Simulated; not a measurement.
All numbers below come from DFT PBE, scalar-relativistic, plane waves, PAW. Cutoff 420 eV, Γ-centred meshes of about 0.25 Å⁻¹ or finer for metals and 0.3 Å⁻¹ for insulators (2π included), Gaussian smearing. No spin polarisation.

Temperature and zero-point effects are left out.

Two forms of Zr2OF2 were relaxed alike.

1.

```
Zr O F
1.0
     3.47545    0.00000    0.00000
    -1.73772    3.00982    0.00000
     0.00000    0.00000    7.57610
Zr O F
2 1 2
Direct
  0.00000 0.00000 0.17502
  0.33333 0.66667 0.50733
  0.33333 0.66667 0.22921
  0.66667 0.33333 0.01822
  0.00000 0.00000 0.68023
```

2.

```
Zr O F
1.0
     3.95058    0.00000    0.00000
     0.00000    3.32805    0.00000
    -1.16926    0.00000    5.46881
Zr O F
2 1 2
Cartesian
  2.9013 0.0000 0.9643
  -0.5165 1.6640 4.3814
  0.9619 0.0000 0.2642
  0.0368 0.0000 2.9777
  2.1977 1.6640 2.3994
```

**Question.** Which form is favoured at zero pressure, and by what margin per atom?

**Answer.** Cell 1 is lower, by 18 meV/atom. Cell 1 has space group P3m1 (No. 156), 15.8 Å³/atom and no gap on its mesh; cell 2 has space group Pm (No. 6), 14.4 Å³/atom and no gap. Counting F or O atoms around Zr (for each partner element, those within 1.25 times its shortest distance or 1.15 times the sum of covalent radii, where it is the nearest in units of that sum or under 1.3; a plus sign parts groups by distance over the sum of covalent radii; a slash parts the counts of unlike sites), cell 1 has Zr 1+3/3+3 and cell 2 has Zr 5. In cell 1, around Zr on its first site lie 3 O at 2.05 Å, 3 F at 2.33 Å and 3 Zr at 3.22 Å; O has 4 Zr at 2.05–2.11 Å and 3 F at 2.57 Å; around F on its first site lie 3 Zr at 2.33 Å and 3 O at 2.57 Å; 2 more sites not described. In cell 2, Zr on its first site has 2 O at 2.06–2.13 Å, 3 F at 2.29–2.31 Å and 4 Zr at 3.14–3.33 Å; O is surrounded by 4 Zr at 2.06–2.17 Å and 4 F at 2.77–2.98 Å; around F on its first site lie 3 Zr at 2.25–2.29 Å, 2 F at 2.51 Å, 2 O at 2.77–2.87 Å and 2 F at 2.79 Å; 2 more sites not described. Both come from trial cells of a structure search.

No dispersion correction is applied, so the spacing and binding between layers, chains or molecules are poorly described (P3m1), and this can change margins and order among such cells. The zero gap of P3m1, Pm may come from the functional, which often closes small gaps, or the cell may be a true semimetal. Trial moments fell under 0.15 μB along the way in P3m1; another start might hold them. With atoms moved at random, cell 1 came back. Cell 2 had no clear such test and can be a saddle point.

Wall time of the runs, where recorded: PBE single point (5 atoms), 11 s on one thread; PBE cell relaxation (2 runs, 5 atoms), 92 s to 2.9 min each on one thread; PBE phonon run, 4.3 min on 3 threads. They ran on Intel Xeon Platinum 8259CL (Skylake/Cascade Lake). Launch command of the longest: `dft run input.yaml --threads 3 --pin off --max-ram 7680MiB --backend cpu --events-out ev --progress --plain --runs-dir out`. This isn't a like-for-like benchmark. The hosts were shared with other jobs. The program was a development build.
